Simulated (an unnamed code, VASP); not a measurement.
# Two plane-wave programs on TaS2

```
CELL_PARAMETERS angstrom
3.31780 0.00000 0.00000
-1.65890 2.87330 0.00000
0.00000 0.00000 19.12952
ATOMIC_POSITIONS crystal
S 0.66667 0.33333 0.41820
S 0.66667 0.33333 0.58180
Ta 0.33333 0.66667 0.50000
```

Alike in both runs: task single point; functional PBE; k mesh 12 × 12 × 1; occupations gaussian, width 0.08 eV; no spin polarisation.

```csv
,VASP,unnamed code
version,VASP 6.6.1,unnamed code
potentials or method,"VASP PAW PBE potentials, release 64 (S, Ta_pv)","scalar-relativistic, plane waves, PAW"
plane-wave cutoff (eV),520,420
valence electrons in the cell,23,25
```

VASP gave:

```
gap on the k mesh at the Fermi level (eV) : none
rms of the force components (eV/Å)        : 0.050
```

Problem. Which values does the unnamed code return?

Solution. gap on the k mesh at the Fermi level (eV): none; rms of the force components (eV/Å): 0.047.

A gap of «none» marks a metal or a gap that the smearing closes. With one functional, cell and mesh, what is left measures potentials, basis and numerics. The two sets of potentials don't hold the same shells in valence. The unnamed code warned: «xc_potential_rough_in_thin_density».

The runs have no spin-orbit coupling, so splittings on Ta are missing.

Cost of the runs:

- unnamed code: 4.7 s of wall time on 2 threads of an Intel Xeon Platinum 8259CL (Skylake/Cascade Lake), started by `dft run input.yaml --threads 2 --pin off --max-ram 5120MiB --backend cpu --events-out ev --progress --plain --runs-dir out`.

Each run was timed once on a host shared with other jobs, which can slow it. A time includes anything else that the run computed. The unnamed code was a development build.
